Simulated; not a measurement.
Two states of K₂MnSe₂O₆

```xyz
11
Lattice="2.8909 5.0039 -0.0012 -2.8874 5.0019 -0.0012 -0.0011 -3.3368 6.4052" Properties=species:S:1:pos:R:3 pbc="T T T"
K    -0.0379   -0.0867    3.6693
K     0.0767    6.7510    2.4986
Mn   -0.0080    0.0073    0.2635
Se    0.0076    3.1531    5.7043
Se    0.0343    3.3615    0.6078
O     1.5075    2.3812    4.7504
O    -0.1624    5.0623    4.8923
O    -1.5846    2.3976    4.7107
O    -1.3798    4.0374    1.4126
O     1.2330    4.0666    1.2427
O    -0.0903    1.7531    1.2858
```

Method: PBE, with U_eff = 3.63 eV on Mn d (all-electron-ortho-atomic projectors); PAW, plane waves to 420 eV, 4×4×3 (shifted by 0.5, 0.5, 0 steps) mesh, fermi-dirac occupations (width 0.0263 eV), atoms fixed.

State A: no moments (no spin polarisation). State B: Mn3 up (collinear spin).

Which state is lower, and how do they differ?

State B is lower by 397.2 meV an atom at zero smearing; in free energy at this smearing B lies -396.4 meV an atom from A.

```json
{"state": "A", "free energy (meV/atom)": "396.4", "largest moment in a small sphere (μB)": "0.00", "net moment (μB/cell)": "0.00", "gap on mesh (eV)": "metal", "pressure (GPa)": "-5.0", "largest force (eV/Å)": "9.24"}
{"state": "B", "free energy (meV/atom)": "0.0", "largest moment in a small sphere (μB)": "4.07", "net moment (μB/cell)": "5.00", "gap on mesh (eV)": "1.64", "pressure (GPa)": "-1.9", "largest force (eV/Å)": "9.36"}
```

Origin: a strained cell with displaced atoms, so it need not be a known compound. Caveats: an odd or shifted mesh can miss the band edges, so this level's true gap may be smaller; atoms or cell far from equilibrium; odd electron count without spin polarisation, so a magnetic state may lie lower; the k mesh is coarse if the cell is a metal.

Time and hardware: of two timed runs behind this (inputs of 11 atoms), the shorter took 94 s of wall time and the longer 97 s, on 2 threads (processor not recorded). The program was a development build.
